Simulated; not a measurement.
# Relaxing scandium (diamond)

Theory: DFT, PBE, plane waves (420 eV) with PAW, scalar-relativistic.

k-point mesh 9×9×9, Fermi-Dirac smearing 0.1 eV, no spin polarisation. Cell and atoms relax.

Starting structure:

```
CELL_PARAMETERS angstrom
0.00000 3.23174 3.23174
3.23174 0.00000 3.23174
3.23174 3.23174 0.00000
ATOMIC_POSITIONS crystal
Sc 0.12500 0.12500 0.12500
Sc 0.87500 0.87500 0.87500
```

The pressure at the start is 0.5 GPa. By how much does the volume change?

From 33.75 to 35.49 Å³ per atom, 5.1 %. The final cell has a = 6.572 Å.

How much energy does the relaxation gain?

2.5 meV per atom.

The PBE relaxation behind this (2 atoms in its input) needed 16 s of wall time on one thread (processor not recorded). The program was a development build.
